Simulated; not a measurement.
MgSe built on the zincblende prototype, relaxed with r2SCAN. The symmetry is F-43m (No. 216, cubic); conventional cell a = 5.947 Å, 26.29 Å³ an atom. Mg is surrounded by 4 Se at 2.58 Å; Se is surrounded by 4 Mg at 2.58 Å.

The axes x, y and z are those of this cell:
```
Mg Se
1.0
     0.00000    2.97354    2.97354
     2.97354    0.00000    2.97354
     2.97354    2.97354    0.00000
Mg Se
1 1
Direct
  0.00000 0.00000 0.00000
  0.25000 0.25000 0.25000
```

Unstrained: The PBE gap is direct at Γ: 2.647 eV. r2SCAN gives a direct gap of 3.334 eV at Γ. The HSE06 gap is direct at Γ: 3.620 eV. Meshes: PBE 8×8×8, r2SCAN 8×8×8, HSE06 6×6×6. Strains are changes of length per length, and xy shears are angles. After each strain the atoms were relaxed again with r2SCAN within the symmetry that the strain leaves, so tilts or polar shifts that break it weren't tested; points keep the names that they have in the unstrained zone. Spin-unpolarised throughout. Whether this structure exists isn't addressed.

Q: Estimate what xy shear, engineering strain (angle) -5.7 % does to the gap.

A: PBE: the gap goes from 2.647 to 2.434 eV (-0.213 eV); with r2SCAN the top three valence levels at Γ, degenerate before, become 1+1+1 from the top over 352 meV. r2SCAN: the gap goes from 3.334 to 3.111 eV (-0.223 eV). HSE06: the gap goes from 3.620 to 3.397 eV (-0.223 eV). The r2SCAN energy rises by 7.0 meV an atom.

Q: Estimate what epitaxial -2.11 % in the plane normal to [111], free normal strain +1.64 % does to the gap.

A: PBE: the gap goes from 2.647 to 2.653 eV (+0.006 eV); with r2SCAN the top three valence levels at Γ, degenerate before, become 2+1 from the top over 257 meV. r2SCAN: the gap goes from 3.334 to 3.344 eV (+0.010 eV). HSE06: the gap goes from 3.620 to 3.632 eV (+0.012 eV). The r2SCAN energy rises by 6.9 meV an atom.

The runs are scalar-relativistic, without spin-orbit coupling.

The meshes of the hybrids are coarse, so their gaps aren't converged to the digits shown.

The splittings at Γ are without spin-orbit coupling, which regroups them where it is of like size or larger.

Wall time of the runs with 2 atoms in the input: PBE single point (3 runs), 1.2 to 3.7 s each; r2SCAN single point (3 runs), 2.6 to 7.7 s each; HSE06 single point (3 runs), 38 to 69 s each. They ran on 4 threads of Arm Neoverse V1 or Intel Xeon Platinum 8375C (Ice Lake). Launch command of the longest: `dft run input.yaml --threads 4 --pin off --max-ram 3686MiB --backend cpu --events-out ev --progress --plain --runs-dir out`. This isn't a like-for-like benchmark. The hosts were shared with other jobs. The program was a development build.
